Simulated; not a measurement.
Se started on a Cd site in wurtzite CdSe, 96 atoms, charge +1

All numbers come from an electronic-structure code (PAW, plane waves, no spin–orbit coupling) at the single k point (¼, ¼, ¼) without its symmetry partners. The atoms were relaxed with PBEsol in a fixed cell; other functionals are single points on those atoms unless said otherwise. The valence top and gap of the host come from its small cell on a dense mesh, with the band extrema sought between the mesh points, lined up by the mean potential, PBEsol gap 0.54 eV, r²SCAN gap 1.16 eV. The charge correction uses an assumed dielectric constant of 9.5.

Cell: a = 12.907 Å, b = 14.903 Å, c = 14.042 Å, α = 90.00°, β = 90.00°, γ = 90.00°.

Nearest atoms after relaxation, from the placed atom (for vacancies from the middle of the vacant sites): Se at 2.56 Å, Se at 2.56 Å, Se at 2.57 Å, Se at 3.09 Å.

Chemical potentials μ are those of reference phases of the elements at zero temperature by the same functional (the usual solids, diamond for C, grey Sn, and the molecules H2, N2, O2, F2, Cl2, Br2 and S8).

| functional | E(defect) − E(host) − Σ nμ + q·E_VBM (eV) | monopole (eV) | alignment (eV) | formation energy at E_F = VBM (eV) | moment (μB) | wall time, shared host |
| --- | --- | --- | --- | --- | --- | --- |
| PBEsol | 2.30 | 0.15 | -0.06 | 2.39 | 1.0 | 47 s on NVIDIA GB300 (relaxation) |

(1) Estimate the formation energy and moment that r²SCAN gives on these atoms.

r²SCAN one-electron levels near the gap (the ten most localised at most), from the host's valence top, not corrected for the charge's images:

| level (eV) | spin | filling | atoms sharing it | element of the atom with most weight |
| --- | --- | --- | --- | --- |
| -0.16 | down | 1.00 | 62.7 | spread |
| -0.16 | up | 1.00 | 62.8 | spread |
| -0.09 | up | 1.00 | 63.8 | spread |
| -0.08 | down | 1.00 | 62.6 | spread |
| -0.05 | up | 1.00 | 9.2 | Se |
| 0.62 | down | 0.00 | 4.6 | Se |

All elements are taken at their own reference at once; growth conditions shift these energies, within the limits that competing phases set.

One k point and a cell of this size can leave errors of several tenths of an eV in such numbers.

Answers

(1) 2.80 eV at E_F = VBM (2.71 eV before the monopole term 0.15 eV and the alignment -0.06 eV), moment 1.0 μB.
